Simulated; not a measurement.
Method: DFT PBE, scalar-relativistic, plane waves, PAW. The final run on the 8-atom cell used 420 eV, a Γ-centred 8×8×8 mesh, 0.02 eV smearing and no spin polarisation.

Energies over the elements count from the elements' standard structures at the same level, with no fitted energy shifts.

Problem. Suggest a trial structure for a tetragonal semiconductor made of Be, Cd and Te, with a gap near 2.1 eV, a formation energy near −0.34 eV/atom and a density near 5.26 g/cm³, in a cell of 8 atoms.

Solution. Be3CdTe4, space group I-42m (No. 121). Be on a site of symmetry -42m is surrounded by 4 Te at 2.46 Å; Be on a site of symmetry -4 has 4 Te at 2.50 Å; Cd is surrounded by 4 Te at 2.79 Å; Te is surrounded by 3 Be at 2.46–2.50 Å and 1 Cd at 2.79 Å.

```
Be Cd Te
1.0
    -2.95946    2.95946    5.85369
     2.95946   -2.95946    5.85369
     2.95946    2.95946   -5.85369
Be Cd Te
3 1 4
Direct
  0.50000 0.50000 0.00000
  0.75000 0.25000 0.50000
  0.25000 0.75000 0.50000
  0.00000 0.00000 0.00000
  0.41003 0.41003 0.54997
  0.58997 0.13994 0.00000
  0.86006 0.86006 0.45003
  0.13994 0.58997 0.00000
```

| Property | Result |
| --- | --- |
| Volume per atom | 25.63 Å³ |
| Density | 5.26 g/cm³ |
| Formation energy | −0.344 eV/atom |
| Gap on the 8×8×8 mesh of the 8-atom cell | 2.06 eV |

It was reached by relaxing an invented guess, and it needn't be the stable form of this composition. Other answers may fit too; this one was computed.

These runs have no spin–orbit coupling, which can matter for Te. Kohn–Sham gaps at this level usually fall short of measured ones. The missing spin–orbit coupling can work the other way here. The reference form of Te is held partly by dispersion forces, which this level lacks. A later test with randomly moved atoms came back to the same energy, though modes that don't fit the test's cell weren't probed.

Of two of the runs behind this (PBE cell relaxation; inputs of 8 atoms), the shorter took 51 s of wall time and the longer 4.1 min, on one thread of Intel Xeon at 2.7 GHz. Launch command: `dft run input.yaml --threads 1 --pin off --max-ram 2560MiB --backend cpu --events-out ev --progress --plain --runs-dir out`. The hosts were shared with other jobs. The program was a development build.
